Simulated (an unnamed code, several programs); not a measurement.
CdGeAs2, ordered on the zincblende lattice (P-4m2) with 4 atoms a cell, relaxed with r2SCAN in the unnamed code (plane waves, PAW): the symmetry is P-4m2 (No. 115, tetragonal); conventional cell a = 4.076 Å, c = 6.118 Å, 25.42 Å³ an atom. Around Cd lie 4 As at 2.61 Å; around As lie 2 Ge at 2.49 Å and 2 Cd at 2.61 Å; around Ge lie 4 As at 2.49 Å. The cell was then scaled with its shape and fractional coordinates held, which makes it stiffer than a relaxed compression. All values are calculated for a non-magnetic cell, which may be hypothetical.

| V (Å³/atom) | E (meV/atom) |
| --- | --- |
| 23.892 | 19.05 |
| 24.654 | 4.41 |
| 25.417 | 0.00 |
| 26.942 | 15.76 |

(1) Pass a cubic E = c₀ + c₁u + c₂u² + c₃u³, with u = V − 25.226 Å³, through these points.

(2) Where is the minimum, and what bulk modulus follows?

(3) Predict the energy and the pressure at the withheld volume, 26.179 Å³.

## Answers

(1) c₀ = 0.23, c₁ = -2.655, c₂ = 7.816, c₃ = -0.5788 (meV and Å³).

(2) dE/du = 0 at u = +0.173, so V₀ = 25.40 Å³. B = V₀ d²E/dV² = 25.40 × (2c₂ + 6c₃u) = 25.40 × 15.030 = 382 meV/Å³, and 1 meV/Å³ is 0.16022 GPa: 61 GPa. A third-order Birch-Murnaghan fit to all five points gives 25.40 Å³ and 61 GPa.

(3) With u = +0.953: E ≈ 4.30 meV and P = −dE/dV ≈ -1.71 GPa. The run gives 4.23 meV and, from its stress, -1.70 GPa.

Timing: 5 of the runs behind this (r2SCAN single point; inputs of 4 atoms) took 13 to 14 s of wall time each (median 13 s), on 2 threads of Arm Neoverse V1. Launch command: `dft run input.yaml --threads 2 --pin off --max-ram 2764MiB --backend cpu --events-out ev --progress --plain --runs-dir out`. The hosts were shared with other jobs. The unnamed code was a development build.
